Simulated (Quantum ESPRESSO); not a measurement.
VAs:

```
V As
1.0
     3.06811    0.00000    0.00000
     0.00000    3.06811    0.00000
     0.00000    0.00000    3.06811
V As
1 1
Cartesian
  0.0000 0.0000 0.0000
  1.5341 1.5341 1.5341
```

The cell was built by a generator and needn't be a form met in nature.

Base run:

| Quantity | Value |
| --- | --- |
| Program | Quantum ESPRESSO 7.5 |
| Functional | LDA |
| Potentials or basis | GBRV 1.5 LDA |
| Cutoff | 612 eV |
| Density cutoff | 4898 eV |
| k mesh | 9 × 9 × 9 |
| Occupations | fermi-dirac, width 0.05 eV |
| Spin | collinear spin, ferromagnetic start |
| Starting moments | [2.0, 0.0] μB |

Its results: band gap on the k mesh none (metal or under the smearing width); pressure -9.3 GPa; net moment 0.00 μB per cell.

**Question.** The run is repeated on the same cell with these changes: potentials or basis from GBRV 1.5 LDA to PseudoDojo 0.4.1 SR LDA stringent; cutoff from 612 eV to 1361 eV; density cutoff from 4898 eV to 5442 eV; form of the lda correlation from PZ81 to PW92; valence electrons from 18 to 36. What comes out?

**Answer.** Band gap on the k mesh none (metal or under the smearing width); pressure -10.4 GPa; net moment 0.00 μB per cell.

Caveats: some levels on the path didn't converge (some runs).

Not every run made on this cell is shown here.

Of two timed runs behind this (LDA band structure; inputs of 2 atoms), the shorter took 74 s of wall time and the longer 4.2 min, on one thread of Arm Neoverse V1. The hosts were shared with other jobs, which can slow a run.
